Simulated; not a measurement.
CdHgTe2: computed properties

Theory: DFT PBE, scalar-relativistic, plane waves, PAW.

Plane waves to 420 eV, a k mesh through Γ of 10×10×8 on the computed 4-atom cell and Gaussian smearing (0.10 eV); no spin polarisation.

The structure is relaxed at this level of theory with its symmetry kept, and needn't be the ground state of this composition.

```
Cd Hg Te
1.0
     4.69499    0.00000    0.00000
     0.00000    4.69499    0.00000
     0.00000    0.00000    6.62158
Cd Hg Te
1 1 2
Cartesian
  2.3475 2.3475 3.3108
  0.0000 0.0000 0.0000
  2.3475 0.0000 1.6663
  0.0000 2.3475 4.9553
```

```json
{
  "Space group": "P-4m2 (No. 115)",
  "Volume per atom": "36.49 Å³",
  "Formation energy from the elements' standard states (uncorrected)": "-0.316 eV/atom",
  "Kohn–Sham band gap": "zero, with almost no states at the Fermi level",
  "Density of states at the Fermi level": "0.0 states/eV per cell",
  "Orbital (Löwdin) character within 0.5 eV of the Fermi level": "Te 5p 90 %",
  "Bader charge by site (e)": "Cd (1 in the cell) 0.51, Hg (1 in the cell) 0.14, Te (2 in the cell) -0.33"
}
```

Spin-orbit coupling is left out, which matters for the bands of heavy elements.

The cell was found from a structure generator's guess, not taken from experiment. Löwdin shares on free-atom orbitals overweight diffuse shells.

Wall-clock times with 4 atoms in the input, where recorded: PBE single point, 1.8 min; PBE cell relaxation, 2 min. They ran on one thread of Intel Xeon 6975P-C (Granite Rapids). The times give a sense of scale, and aren't a controlled comparison. The hosts were shared, so the times are rough. The program was a development build.
